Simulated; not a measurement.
An input:

```yaml
crystal:
  lattice:
    - [0.0, 2.0199631022, 2.0199631022]
    - [2.0199631022, 0.0, 2.0199631022]
    - [2.0199631022, 2.0199631022, 0.0]
  atoms:
    - { symbol: Al, position: [0.0, 0.0, 0.0] }
hamiltonian:
  xc: pbe
  pseudopotentials:
    kind: paw_fr
    paw:
      Al: "pseudopotentials/Al.paw"
basis:
  ecutwfc: 420
  fft_grid_basis: typed
kpoints:
  mp_grid: { grid: [13, 13, 13], shift: [0, 0, 0] }
magnetization:
  noncollinear: true
  spin_orbit: true
scf:
  occupations: { method: fermi_dirac, width: 0.1 }
```

Output

```
Engine: dft, x86_64-unknown-linux-gnu
Pseudopotentials: kind: paw_fr
Pseudopotential: Al, paw_fr, valence charge 3, recommended cutoff 420 eV (normal) 
Functional definition: PBE
  parameter kappa = 0.804
  parameter beta = 0.06672455060314922
  exchange = pbe_x(kappa = kappa, mu = beta*pi^2/3)
  correlation = pbe_c(beta = beta)
non-collinear run that drives no moment, with spin-orbit: no starting moment large enough to seed its density (crystal.atoms[].spin), no starting occupations that ask for one, no magnetisation constraint and no magnetic field, so the semilocal B_xc is pinned to zero
Crystal: 1 atoms, lattice volume = 16.484 Å³
Basis set: ecut = 420 eV, 331 PW (Γ)
Bands: 12, of which v1, the nominal top of the filled ones, is band 3 counted from 1 (2 counted from 0)
Symmetry: 48 space group operations + 48 with time reversal
Magnetic group: BNS 225.117 (UNI 1619), of the structure as read, at distance tolerance 2.5e-5 Å
k-points: 84 of 2197
Projection manifold: j_resolved (fully-relativistic pseudo-atomic orbitals)
Non-local potential: Al, projectors of the file, l = 0: 2, l = 1: 4, l = 2: 2
PAW form: soft (Blöchl's): semilocal exchange-correlation on the pseudo side does not see the compensation charge
PAW one-centre angular grid: Al, 110 points (default); XC on 64 Gauss nodes
Initial density: superposition of atomic densities (chi_scale 0.1, normalization cell)
Initial wavefunctions: pseudopotential atomic-orbital guess
Functional: x = pbe(κ = 0.804, μ = 0.2195149727645171), c = pbe(β = 0.06672455060314922)
SCF iter   1: F=—  HF=-537.540152 eV  |F-HF|=—  |Δ(HF+E_count)|=         —  Δρ=2.30e-2  dr2=9.23e-2  dr2_m=0.00e0 (ungated)  ethr=3.10e-3  |M|=0.00e0 ∫|m|=0.00e0 μB  |m|>n=0.0e0 m-floor=0.0e0 τ_xc=0.0e0  β_m=0.30  ⟨swp⟩=6.0  Hψ=4947  notcnv=0  defer=12
SCF iter   2: F=—  HF=-537.526334 eV  |F-HF|=—  |Δ(HF+E_count)|=   1.38e-2  Δρ=1.59e-2  dr2=4.41e-2  dr2_m=0.00e0 (ungated)  ethr=3.08e-3  |M|=0.00e0 ∫|m|=0.00e0 μB  |m|>n=0.0e0 m-floor=0.0e0 τ_xc=0.0e0  β_m=0.64  ⟨swp⟩=1.1  Hψ=849  notcnv=0  defer=12
SCF iter   3: F=—  HF=-537.507329 eV  |F-HF|=—  |Δ(HF+E_count)|=   1.90e-2  Δρ=2.57e-4  dr2=1.13e-5  dr2_m=0.00e0 (ungated)  ethr=1.47e-3  |M|=0.00e0 ∫|m|=0.00e0 μB  |m|>n=0.0e0 m-floor=0.0e0 τ_xc=0.0e0  β_m=0.71  ⟨swp⟩=1.5  Hψ=441  notcnv=0  defer=68
SCF iter   4: F=—  HF=-537.507319 eV  |F-HF|=—  |Δ(HF+E_count)|=   9.68e-6  Δρ=3.72e-5  dr2=1.13e-7  dr2_m=0.00e0 (ungated)  ethr=3.77e-7  |M|=0.00e0 ∫|m|=0.00e0 μB  |m|>n=0.0e0 m-floor=0.0e0 τ_xc=0.0e0  β_m=0.81  ⟨swp⟩=2.1  Hψ=504  notcnv=0  defer=162
SCF iter   5: F=-537.507319 eV  HF=-537.507319 eV  |F-HF|=3.20e-10  |Δ(HF+E_count)|=   4.27e-7  Δρ=3.18e-6  dr2=8.98e-10  dr2_m=0.00e0 (ungated)  ethr=3.33e-9  |M|=0.00e0 ∫|m|=0.00e0 μB  |m|>n=0.0e0 m-floor=0.0e0 τ_xc=0.0e0  ⟨swp⟩=2.0  Hψ=791  notcnv=0
SCF 1 converged in 5 iterations: F = -537.507319 eV  dr2 = 8.98e-10
SCF converged after 5 iterations
Magnetization: |M| = 0.0000 μB,  M = (+0.0000, +0.0000, +0.0000) μB
Absolute magnetization: 0.0000 μB (∫|m|)
  site 0: m = (+0.0000, +0.0000, +0.0000) μB, |m| = 0.0000 μB  (R = 1.18 Å)
Free energy (F): -537.507319 eV
Harris-Foulkes:  -537.507319 eV  (|F-HF|=3.20e-10)
Internal energy: -537.492967 eV  (E = F + TS)
E sigma→0 (E₀):  -537.500143 eV
Entropy (-TS):   -0.014352 eV (-14.352 meV/atom)
Fermi energy:    7.891173 eV
--- Per-component energies (eV) ---
  E_band       = 10.602047
  E_kinetic    = 22.796572
  E_local      = 9.917122  (includes V_loc(G=0)·N_el)
  E_nonlocal   = 10.302378
  E_hartree    = 0.105147
  E_xc         = -39.733097
  E_vxc        = -28.963404  (∫ρ·V_xc dr)
  E_paw        = -467.342182  (= ΣΔE_a)
  E_vpaw       = -3.660887  (= ΣTr[D̂ρ^β])
  E_aug_tail   = -0.000002  (compensation charges beyond the density's cutoff)
  E_ewald      = -73.538905
  E_smearing   = -0.014352  (= −TS)
  E_closure    = -0.000000  (closes the sum)
  Σ components = -537.507319   (vs F -537.507319, Δ=0.00e0)
```

Timing: the run behind this took 1.8 s of wall time on one thread (processor not recorded). The program was a development build.
